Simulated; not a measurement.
4 guesses for SiPbS3 and where they end

All numbers below come from an electronic-structure code, DFT PBE, scalar-relativistic, plane waves, PAW. Settings: cutoff 420 eV, Γ-centred meshes spaced at most about 0.3 Å⁻¹, and about 0.25 Å⁻¹ or finer for metals (2π included), Gaussian smearing. No spin polarisation in the final relaxations.

Each guess was relaxed in cell and atoms at zero pressure, within the symmetry of its start. Temperature and zero-point effects are left out. Coordination counts S atoms around Pb and Si (those within 1.25 times the shortest such distance or 1.15 times the sum of covalent radii; a plus sign parts nearer from farther groups; the shortest distance is added where it is long for a bond).

```tsv
guess	made from	start group	V start (Å³/atom)	end group	V end (Å³/atom)	coordination at the end	gap on mesh (eV)	E over the lowest end (meV/atom)
1	CsCdCl3 type	Pm-3m	21.0	?	?	?	?	?
2	random cell	Cmmm	25.9	P4/mmm	24.8	Si 4, Pb 2	0	813
3	KNbO3 type	R3m	19.5	R3m	41.7	Si 3, Pb 3+3	0.89	0
4	Dy3AlC type	Pm-3m	25.6	Pm-3m (cubic perovskite)	27.1	Si 12 from 3.6 Å, Pb 6	0	1145
```

Guess 1 as it starts:

```cif
data_structure
_symmetry_space_group_name_H-M 'Pm-3m'
_symmetry_Int_Tables_number 221
_cell_length_a 4.7190
_cell_length_b 4.7190
_cell_length_c 4.7190
_cell_angle_alpha 90.000
_cell_angle_beta 90.000
_cell_angle_gamma 90.000
_cell_volume 105.09
loop_
_atom_site_label
_atom_site_type_symbol
_atom_site_symmetry_multiplicity
_atom_site_Wyckoff_symbol
_atom_site_fract_x
_atom_site_fract_y
_atom_site_fract_z
_atom_site_occupancy
Si1 Si 1 b 0.50000 0.50000 0.50000 1
Pb1 Pb 1 a 0.00000 0.00000 0.00000 1
S1 S 3 c 0.00000 0.50000 0.50000 1
```

Q: Predict the end of this guess and its energy over the lowest end.

A: It ends in the cubic perovskite type, space group Pm-3m (No. 221), with a = 4.652 Å, 20.1 Å³/atom and no gap. It lies 100 meV/atom over the lowest end, above guess 3 and below guess 2. Counting S atoms around Pb and Si, this end has Si 6, Pb 12 from 3.3 Å and the lowest (guess 3) has Si 3, Pb 3+3.

```cif
data_structure
_symmetry_space_group_name_H-M 'Pm-3m'
_symmetry_Int_Tables_number 221
_cell_length_a 4.6518
_cell_length_b 4.6518
_cell_length_c 4.6518
_cell_angle_alpha 90.000
_cell_angle_beta 90.000
_cell_angle_gamma 90.000
_cell_volume 100.66
loop_
_atom_site_label
_atom_site_type_symbol
_atom_site_symmetry_multiplicity
_atom_site_Wyckoff_symbol
_atom_site_fract_x
_atom_site_fract_y
_atom_site_fract_z
_atom_site_occupancy
Si1 Si 1 b 0.50000 0.50000 0.50000 1
Pb1 Pb 1 a 0.00000 0.00000 0.00000 1
S1 S 3 c 0.00000 0.50000 0.50000 1
```

The zero of energy is the elements' standard structures at the same level; no fitted shifts are applied.

Q: Is the lowest end bound against the elements?

A: Yes: its formation energy is −0.263 eV/atom. It lies below the elements, which doesn't yet make it stable against other compounds or structures.

Spin–orbit coupling, which can matter for Pb, is left out. Kohn–Sham gaps at this level usually fall short of measured ones. The missing spin–orbit coupling can work the other way here. The reference form of S is held partly by dispersion forces, which this level lacks. Cells relaxed within their symmetry can be saddle points. A lower structure may well exist outside this small set. Some candidate types were left out of the draw beforehand, so a known form may be missing.

Cost: 4 of the runs behind this (PBE cell relaxation; inputs of 5 atoms) took 27 to 44 s of wall time each, on one thread of Intel Xeon. Launch command: `dft run input.yaml --threads 1 --pin off --max-ram 2560MiB --backend cpu --events-out ev --progress --plain --runs-dir out`. The hosts were shared, and the program was a development build.
